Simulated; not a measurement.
# TiSSe: the cell at several levels of theory

The task here is to estimate one member of a computed series from the others.

Code: an electronic-structure code. PAW datasets, plane waves, zero pressure. All values are calculated for a non-magnetic cell, which may be hypothetical.

1 further run of the same task is left out (for a known fault of the program).

## The cell

The sheet's in-plane cell has a = 4.000 Å, b = 4.000 Å (γ = 120.0°), and its outermost atoms lie 3.25 Å apart along the normal. Near Ti stand 3 Se at 2.82 Å and 3 S at 2.82 Å; near S stand 3 Ti at 2.82 Å; near Se stand 3 Ti at 2.82 Å.

Structure file:

```
CELL_PARAMETERS angstrom
4.00020 0.00000 0.00000
-2.00010 3.46428 0.00000
0.00000 0.00000 18.00000
ATOMIC_POSITIONS crystal
Ti 0.00000 0.00000 0.50000
S 0.33333 0.66667 0.59030
Se 0.66667 0.33333 0.40970
```
The sheet repeats along a and b alone.

The first run:

The input, input.yaml:

```yaml
crystal:
  lattice:
    - [4.00020035, 0.0, 0.0]
    - [-2.000100175, 3.4642751233, 0.0]
    - [0.0, 0.0, 18.0]
  atoms:
    - { symbol: Ti, position: [0.0, 0.0, 0.5] }
    - { symbol: S, position: [0.3333333333, 0.6666666667, 0.5903018624] }
    - { symbol: Se, position: [0.6666666667, 0.3333333333, 0.4096981376] }
  periodic: [true, true, false]
kpoints:
  mp_grid: { grid: [6, 6, 1] }
hamiltonian:
  xc: pbe
scf:
  occupations: { method: fermi_dirac, width: 0.02 }
relax:
  f_tol: 0.005
  cell: {}
```

Run with:

```sh
> dft run input.yaml --threads 4 --pin off --max-ram 5529MiB --backend cpu --events-out ev --progress --plain --runs-dir out
```

Among the steps run: Relaxing with PBE; Relaxing with r2SCAN; PBEsol: cell and atoms; Relaxing with LDA; HSE06: cell and atoms.

One of the session's tables, all rows but one given; the rest of the session is left out.

```
 level  a (Å)  area (Å²/atom)
   PBE  3.463           3.462
r2SCAN      ?               ?
PBEsol  3.417           3.370
   LDA  3.373           3.285
 HSE06  3.491           3.517
```

Estimate the missing values for r2SCAN.

The run gave: a (Å): 3.488; area (Å²/atom): 3.513. In the column «a (Å)» it lies between PBE (3.463) and HSE06 (3.491).

What this shows: The first relaxation changed the area by -25.1 % from the start. The area runs from LDA (least) to HSE06 (most), a spread of 7.1 %, or 3.5 % in length if all axes shared it alike. LDA's area lies 5.1 % below PBE's. The meshes differ: PBE 6×6×1, r2SCAN 12×12×1, PBEsol 12×12×1, LDA 12×12×1, HSE06 6×6×1.

Limits of these values: Warnings in the runs' records: slab cell height set.

Wall times with 3 atoms in the input: PBE relaxation, 6.3 s; LDA relaxation, 6.6 s; PBEsol relaxation, 7 s; r2SCAN relaxation, 13 s; HSE06 relaxation, 2.3 min. They ran on 4 threads of AMD EPYC 9R45 (Zen 5). This isn't a like-for-like benchmark. The hosts were shared, so the times are rough. The program was a development build.
